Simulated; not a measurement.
What DFT gives for Ca2CuH2Br2

```yaml
crystal:
  lattice:
    - [4.04537, 0.09234, -0.06578]
    - [0.09234, 4.07681, -0.00185]
    - [-0.13489, -0.00380, 8.44696]
  atoms:
    - { symbol: Ca, position: [0.02534, 0.45708, 0.13359] }
    - { symbol: Ca, position: [0.46756, 0.99803, 0.85783] }
    - { symbol: H, position: [0.97906, 0.94744, 0.99952] }
    - { symbol: H, position: [0.49948, 0.52150, 0.00645] }
    - { symbol: Br, position: [0.01296, 0.51894, 0.66373] }
    - { symbol: Br, position: [0.52004, 0.00468, 0.33970] }
    - { symbol: Cu, position: [0.51769, 0.41314, 0.50625] }
```

Method: PBE, with U_eff = 2.35 eV on atom 7 d (all-electron-ortho-atomic projectors), collinear spin; PAW, plane waves to 420 eV, 5×5×2 (shifted by 0.5, 0.5, 0.5 steps) mesh, fermi-dirac occupations (width 0.1 eV), atoms fixed.

The state carries no moments; the state need not be the lowest.

- Electronic structure: It is a metal, with about 3.9 states/eV a cell as the mean within 0.25 eV of the Fermi level.
- Stress: The pressure is 2.3 GPa (compression positive), so with the atoms held at these fractions the cell would first expand; the forces are large, so a full relaxation may end otherwise. The principal stresses -0.7, 1.6, 6.1 GPa differ, so its shape would change too.
- Forces: The largest is on Br6: 2.14 eV/Å, components (-0.02, -1.41, -1.60). It makes 172° with the line to a nearest neighbour, Cu7 at 2.18 Å, pointing away from it.
- Contacts: Ca–H at 2.25 Å: least valence density 0.19 e/Å³ and ELF 0.16 there. H–H at 2.66 Å: least valence density 0.08 e/Å³ and ELF 0.14 there. Br–Cu at 2.18 Å is left out, since its least density falls inside a PAW sphere. These are pseudo-fields; inside the PAW spheres they differ from the all-electron ones.

Origin: a cell with a point defect, so it need not be a known compound. Caveats: an odd electron count with no moments left, so an order that this cell can't hold may lie lower; the k mesh is coarse if the cell is a metal; atoms or cell far from equilibrium.

Time and hardware: the run behind this (7 atoms in its input) took 1.8 min of wall time on one thread (processor not recorded). The program was a development build.
